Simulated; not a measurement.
# Hg₃SbP₃ and its competing phases

These are results of an electronic-structure code, DFT PBE, scalar-relativistic, plane waves, PAW, not measurements. All cells share a 420 eV cutoff and Γ-centred k meshes spaced at most about 0.3 Å⁻¹ (2π included). No spin polarisation.

Energies over the elements count from the elements' standard structures at the same level, with no fitted energy shifts. The references include black phosphorus and crystalline Hg.

All energies are static (0 K, no zero-point motion). Spin–orbit coupling, which can matter for Hg and Sb, is left out. The reference form of P is held partly by dispersion forces, which this level lacks.

The competitors are the elements and 3 reference phases of this chemical system (from databases or known types: Hg3Sb, HgSb, SbP), relaxed at the same level; other known phases may be missing.

The candidate was reached from: random cell.

```cif
data_structure
_symmetry_space_group_name_H-M 'R3m:H'
_symmetry_Int_Tables_number 160
_cell_length_a 9.7846
_cell_length_b 9.7846
_cell_length_c 8.7419
_cell_angle_alpha 90.000
_cell_angle_beta 90.000
_cell_angle_gamma 120.000
_cell_volume 724.81
loop_
_atom_site_label
_atom_site_type_symbol
_atom_site_symmetry_multiplicity
_atom_site_Wyckoff_symbol
_atom_site_fract_x
_atom_site_fract_y
_atom_site_fract_z
_atom_site_occupancy
Hg1 Hg 9 b 0.11936 0.88064 0.81761 1
Sb1 Sb 3 a 0.00000 0.00000 0.19333 1
P1 P 9 b 0.07565 0.92435 0.44658 1
```

Q: Where does it stand against these competitors?

A: Not stable. Its formation energy is 0.132 eV/atom. The lowest competing mixture at this composition is this:

```json
{"phase": "Hg", "space group": "-", "source": "element", "share of atoms": "0.4286", "ΔE_f (eV/atom)": "-0.0188"}
{"phase": "Sb", "space group": "-", "source": "element", "share of atoms": "0.1429", "ΔE_f (eV/atom)": "-0.0015"}
{"phase": "P", "space group": "-", "source": "element", "share of atoms": "0.4286", "ΔE_f (eV/atom)": "-0.0005"}
```

The lowest database cells of Hg (-0.0188), Sb (-0.0015) and P (-0.0005) lie slightly below the reference, hence the non-zero entries.

The mixture lies at -0.008 eV/atom, and the candidate lies 140 meV/atom above it. The candidate matches no cell in the subsets of the Crystallography Open Database and the Materials Project at hand. It is metastable at best. Whether it is a true minimum wasn't tested by phonons. It holds P–P units of three or more atoms (shortest 2.22 Å).
